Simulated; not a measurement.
Li3P, BiF3 type was relaxed with 5 functionals in a plane-wave code, cell and atoms free, the symmetry of the start kept (meshes: PBE 8×8×8, r2SCAN 6×6×6, PBEsol 6×6×6, LDA 6×6×6, HSE06 4×4×4). The cell comes from a prototype generator: it can be a known phase or a hypothetical one. Spin polarisation is off.

The LDA result:
```yaml
crystal:
  lattice:
    - [0.00000, 2.90025, 2.90025]
    - [2.90025, 0.00000, 2.90025]
    - [2.90025, 2.90025, 0.00000]
  atoms:
    - { symbol: Li, position: [0.25000, 0.25000, 0.25000] }
    - { symbol: Li, position: [0.75000, 0.75000, 0.75000] }
    - { symbol: Li, position: [0.50000, 0.50000, 0.50000] }
    - { symbol: P, position: [0.00000, 0.00000, 0.00000] }
```

Space group Fm-3m (No. 225), cubic; conventional cell a = 5.801 Å, 12.20 Å³ an atom. Li is surrounded by 4 Li at 2.51 Å and 4 P at 2.51 Å; Li is surrounded by 8 Li at 2.51 Å and 6 P at 2.90 Å; P is surrounded by 14 Li at 2.51–2.90 Å.

Problem. What lattice does PBE give?

Solution. a = 5.935 Å; the volume differs by +7.1 % from LDA's. Around Li lie 4 Li at 2.57 Å and 4 P at 2.57 Å; around Li lie 8 Li at 2.57 Å and 6 P at 2.97 Å; around P lie 14 Li at 2.57–2.97 Å.

Problem. What lattice does r2SCAN give?

Solution. a = 5.931 Å; the volume differs by +6.9 % from LDA's. Li has 4 Li at 2.57 Å and 4 P at 2.57 Å; Li has 8 Li at 2.57 Å and 6 P at 2.97 Å; P has 14 Li at 2.57–2.97 Å.

Problem. Held at the r2SCAN cell, what mean stress do LDA and PBE find, and does its sign point to their own minimum?

Solution. Yes. LDA -2.95 GPa, and its relaxed volume is -6.5 % from r2SCAN's; PBE +0.10 GPa, and its relaxed volume is +0.2 % from r2SCAN's. Compression counts positive, so a positive stress asks for a larger cell.

Wall-clock times with 4 atoms in the input: LDA single point, 1.1 s; PBEsol relaxation, 1.7 s; PBE band structure, 1.8 s; LDA relaxation, 2 s; r2SCAN relaxation, 3.1 s; PBE relaxation, 4.5 s; HSE06 relaxation, 20 s. They ran on 2 threads of Arm Neoverse V1. Launch command: `dft run input.yaml --threads 2 --pin off --max-ram 2211MiB --backend cpu --events-out ev --progress --plain --runs-dir out`. Each time covers all that its run computed. The hosts were shared with other jobs. The program was a development build.
